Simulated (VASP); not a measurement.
The system is OC3ClH7, in a box.

```
CELL_PARAMETERS angstrom
15.18937 0.00000 0.00000
0.00000 15.68937 0.00000
0.00000 0.00000 16.18937
ATOMIC_POSITIONS crystal
O 0.56470 0.62359 0.55289
C 0.55469 0.55203 0.49899
C 0.47407 0.49805 0.52047
C 0.46818 0.41921 0.46638
Cl 0.37218 0.35656 0.48919
H 0.51209 0.65875 0.54825
H 0.61537 0.51450 0.50670
H 0.55164 0.57288 0.43370
H 0.41396 0.53661 0.51254
H 0.47765 0.47965 0.58597
H 0.46389 0.43572 0.40060
H 0.52505 0.37710 0.47565
```

Base run:

| Quantity | Value |
| --- | --- |
| Program | VASP 6.6.1 |
| Functional | PBE |
| Dispersion | D3(BJ) |
| Potentials or basis | VASP PAW PBE potentials, release 64 (O, C, Cl, H) |
| Cutoff | 520 eV |
| k mesh | 1 × 1 × 1 |
| Occupations | gaussian, width 0.01 eV |
| Spin | no spin polarisation |

Its results: gap between the frontier levels 5.60 eV; largest force 0.077 eV/Å.

**Question.** The run is repeated on the same cell with these changes: functional from PBE to RPBE; cutoff from 520 eV to 400 eV. What comes out?

**Answer.** Gap between the frontier levels 5.52 eV; largest force 0.244 eV/Å.

Caveats: the PAW data sets were made with another functional, which shifts forces and pressure a little (some runs).

A k mesh can miss the band edges.

Not every run made on this cell is shown here.

Wall time of the runs with 12 atoms in the input: RPBE+D3(BJ) single point, 84 s; PBE+D3(BJ) single point, 2 min. They ran on 4 MPI ranks of Intel Xeon 6975P-C (Granite Rapids). Launch command: `mpirun -np 4 vasp_gam > vasp.out`. The times give a sense of scale, and aren't a controlled comparison. The hosts were shared with other jobs.
